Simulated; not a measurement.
## Two states of MnAs

```
Mn As
1.0
     5.18983    2.59491    2.59491
     2.59491    5.18983    2.59491
     2.59491    2.59491    5.18983
Mn As
2 2
Direct
  0.00000 0.00000 0.00000
  0.50000 0.50000 0.50000
  0.25000 0.25000 0.25000
  0.75000 0.75000 0.75000
```

Method: PBE, with U_eff = 6.53 eV on Mn d (all-electron-ortho-atomic projectors); PAW, plane waves to 420 eV, 6×6×6 Γ-centred mesh, fermi-dirac occupations (width 0.1 eV), atoms fixed.

State A: Mn1 up, Mn2 up, As3 down, As4 down (collinear spin). State B: Mn1 up, Mn2 down (collinear spin).

Compare the two self-consistent states.

State A is lower by 183.4 meV an atom at zero smearing; in free energy at this smearing B lies +177.9 meV an atom from A.

```json
{"state": "A", "free energy (meV/atom)": "0.0", "largest moment in a small sphere (μB)": "4.30", "net moment (μB/cell)": "8.20", "gap on mesh (eV)": "metal", "pressure (GPa)": "14.9", "largest force (eV/Å)": "0.00"}
{"state": "B", "free energy (meV/atom)": "177.9", "largest moment in a small sphere (μB)": "4.34", "net moment (μB/cell)": "0.00", "gap on mesh (eV)": "metal", "pressure (GPa)": "17.5", "largest force (eV/Å)": "0.00"}
```

Origin: a known structure type with other elements, at an estimated volume, so it need not be a known compound. Caveats: the k mesh is coarse if the cell is a metal; atoms or cell far from equilibrium.

Time and hardware: of two timed runs behind this (inputs of 4 atoms), the shorter needed 29 s of wall time and the longer 32 s, on one thread (processor not recorded). The program was a development build.
